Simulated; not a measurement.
**TlF: a single-point run**

The task is a single-point run on TlF. The structure is shown as the input types it. The cell is built on a prototype (CsCl type) and needn't be the phase found in nature.

Computed with an electronic-structure code (density functional or hybrid calculation with the settings of its input, plane waves (as first typed), unless a step's input says otherwise).

5 further runs of the same task are left out: 4 that didn't finish, 1 set aside as unsound or not needed.

### Step 1. The structure to begin with

Symmetry: Pm-3m, No. 221, cubic system. Conventional cell: a = 3.360 Å, b = 3.360 Å, c = 3.360 Å, α = 90.00°, β = 90.00°, γ = 90.00°. Around Tl (site symmetry m-3m) lie 8 F at 2.91 Å. Around F (site symmetry m-3m) lie 8 Tl at 2.91 Å.

Structure file:

```cif
data_structure
_symmetry_space_group_name_H-M 'P 1'
_symmetry_Int_Tables_number 1
_cell_length_a 3.3601
_cell_length_b 3.3601
_cell_length_c 3.3601
_cell_angle_alpha 90.000
_cell_angle_beta 90.000
_cell_angle_gamma 90.000
_cell_volume 37.94
loop_
_atom_site_label
_atom_site_type_symbol
_atom_site_fract_x
_atom_site_fract_y
_atom_site_fract_z
_atom_site_occupancy
Tl1 Tl 0.00000 0.00000 0.00000 1
F1 F 0.50000 0.50000 0.50000 1
```

### Step 2. The run

The input, input.yaml:

```yaml
crystal:
  lattice:
    - [3.3600774388, 0.0, 0.0]
    - [0.0, 3.3600774388, 0.0]
    - [0.0, 0.0, 3.3600774388]
  atoms:
    - { symbol: Tl, position: [0.0, 0.0, 0.0] }
    - { symbol: F, position: [0.5, 0.5, 0.5] }
kpoints:
  mp_grid: { grid: [6, 6, 6] }
hamiltonian:
  xc: pbesol
scf:
  occupations: { method: fixed }
  n_extra_bands: 4
  max_iter: 78
output:
  forces: true
  stress: true
  eigenvalues: true
basis:
  ecutwfc: 160
```

Run with:

```
$ dft run input.yaml --threads 4 --pin off --max-ram 3686MiB --backend cpu --events-out ev --progress --plain --runs-dir out
```

What happens when this is run?

This run ends as converged, with warnings (cutoff below recommended). Its log warns: «basis.ecutwfc = 160 eV is below the records' recommended 420 eV ...»

The suspect setting: basis.ecutwfc is 160. The cutoff lies far under what these potentials need. The potentials' recommended cutoff is 420 eV.

Run again and compare: delete basis.ecutwfc (the default then holds).

Time and hardware: of two timed runs behind this (inputs of 2 atoms), the shorter needed 1.1 s of wall time and the longer 1.7 s, on 4 threads (processor not recorded). Among them: PBEsol single point, 1.7 s. The program was a development build.
